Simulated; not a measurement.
# Settings compared: BaGaGeH

Input:

```yaml
crystal:
  lattice:
    - [4.400023, 0.0, 0.0]
    - [-2.200012, 3.810537, 0.0]
    - [0.0, 0.0, 5.095229]
  atoms:
    - { symbol: Ba, position: [0.0, 0.0, 0.0] }
    - { symbol: Ge, position: [0.3333, 0.6667, 0.4521] }
    - { symbol: H, position: [0.6667, 0.3333, 0.9366] }
    - { symbol: Ga, position: [0.6667, 0.3333, 0.6006] }
  symmetry: { tolerance: 0.0003 }
kpoints:
  mp_grid: { grid: [5, 5, 4], shift: [0, 0, 0] }
magnetization:
  spin_polarized: false
scf:
  occupations: { method: cold, width: 0.0523 }
hamiltonian:
  pseudopotentials: { kind: paw }
  xc: pbe
basis:
  ecutwfc: 420
output:
  forces: true
  stress: true
  eigenvalues: true
```

The command:

```bash
dft run input.yaml --threads 1 --pin off --max-ram 2560MiB --backend cpu --events-out ev --progress --plain --runs-dir out
```

Origin of the cell: a known structure type with other elements, at an estimated volume, so it need not be a known compound.

Output of this run (shortened):

```
SCF iter   1: F=—  HF=-14045.296432 eV  Δρ=1.70e-3  dr2=3.97e-3
SCF iter   2: F=—  HF=-14045.294786 eV  S|Δr|=   1.28e-4  Δρ=1.02e-3  dr2=9.78e-4
SCF iter   3: F=—  HF=-14045.294406 eV  S|Δr|=   6.06e-4  Δρ=4.28e-4  dr2=1.76e-4
SCF iter   4: F=—  HF=-14045.294590 eV  S|Δr|=   3.72e-4  Δρ=1.50e-4  dr2=2.10e-5
SCF iter   5: F=—  HF=-14045.294506 eV  S|Δr|=   1.07e-4  Δρ=5.58e-5  dr2=2.90e-6
SCF iter   6: F=—  HF=-14045.294500 eV  S|Δr|=   9.86e-6  Δρ=2.04e-5  dr2=4.36e-7
SCF iter   7: F=-14045.294470 eV  HF=-14045.294470 eV  S|Δr|=   5.20e-5  Δρ=7.05e-6  dr2=4.26e-8
SCF iter   8: F=—  HF=-14045.306264 eV  Δρ=2.54e-5  dr2=1.16e-6
SCF iter   9: F=-14045.306264 eV  HF=-14045.306264 eV  S|Δr|=   1.62e-8  Δρ=7.62e-6  dr2=5.33e-8
SCF 1 converged in 9 iterations: F = -14045.306264 eV  dr2 = 5.33e-8
SCF converged after 9 iterations
Stability not checked: this state was not tested for a lower state beside it, because cold or Methfessel-Paxton smearing, or corrected tetrahedra, fill the levels in a way that the test cannot read (fill_not_monotonic; […]
Free energy (F): -14045.306264 eV
F+E_penalty+E_count: -14045.306264 eV  (lagrangian_ev)
Harris-Foulkes:  -14045.306264 eV  (|F-HF|=9.10e-8)
Internal energy: -14045.306264 eV  (E = F + TS)
E sigma→0 (E₀):  -14045.306264 eV
Fermi energy:    8.743616 eV
Smearing:        width narrowed from 0.0523 eV (input) to 0.0246 eV after iteration 7, whose occupations did not sum to the number of electrons (Fermi level in a gap)
--- Per-component energies (eV) ---
  E_band       = -227.838295
  E_kinetic    = 409.962651
  E_local      = -5043.911164  (includes V_loc(G=0)·N_el)
  E_nonlocal   = 899.257539
  E_hartree    = 2267.525739
  E_xc         = -322.791709
  E_vxc        = -271.269763  (∫ρ·V_xc dr)
  E_paw        = -9232.897432  (= ΣΔE_a)
  E_vpaw       = -756.910447  (= ΣTr[D̂ρ^β])
  E_aug_tail   = -0.001104  (compensation charges beyond the density's cutoff)
  E_ewald      = -3022.450783
  E_smearing   = 0.000000  (= −TS)
  E_count      = -0.000001  (occupations off the electron count; not in F)
  Σ components = -14045.306264   (vs F -14045.306264, Δ=0.00e0)
--- Forces (eV/Å), atoms counted from 1 ---
  atom   1  Ba     0.000000    -0.000000     0.563146
  atom   2  Ge     0.000000    -0.000000     0.418161
  atom   3  H      0.000000    -0.000000     0.006643
  atom   4  Ga    -0.000000     0.000000    -0.987978
  max |Σ_I F_I| component: 2.74e-5 eV/Å
--- Stress (GPa, compression-positive) ---
        0.694302       0.000000      -0.000000
        0.000000       0.694302       0.000000
       -0.000000       0.000000       1.262261
  P = ⅓ Tr σ = 0.8836 GPa (8.836 kbar)
```

The same input was run again with these changes:

1. `scf.occupations.method` cold → methfessel_paxton; `scf.occupations.width` 0.0523 → 0.05
2. `scf.occupations.width` 0.0523 → 0.001; `scf.mixing.algorithm` default → anderson; `scf.mixing.beta` default → 0.2; `scf.mixing.ndim` default → 2
3. `basis.xc_grid` default → 3
4. `hamiltonian.hubbard` default → { sites: [{ species: Ga, l: f, u_eff: 30.0 }] }; `scf.max_iter` default → 75

| run | end | SCF iterations | P (GPa) | max force component (eV/Å) | gap on mesh (eV) | moment (μB) | ΔE(σ→0) (meV/atom) |
| --- | --- | --- | --- | --- | --- | --- | --- |
| base | converged | 9 | 0.88 | 0.988 | 0.17 | – | 0 |
| 1 | converged | 7 | 0.88 | 0.988 | 0.17 | – | 0.00 |
| 2 | converged | 12 | 0.88 | 0.988 | 0.17 | – | 0.00 |
| 3 | converged | 9 | 0.88 | 0.988 | 0.17 | – | 0.00 |
| 4 | input refused | 0 | – | – | – | – | – |

Energies are compared only where functional, datasets, charge and starting cell are the same.

Time of the base run: 6.4 s of wall time on 1 CPU thread(s) of a shared host, from the program's own first density.
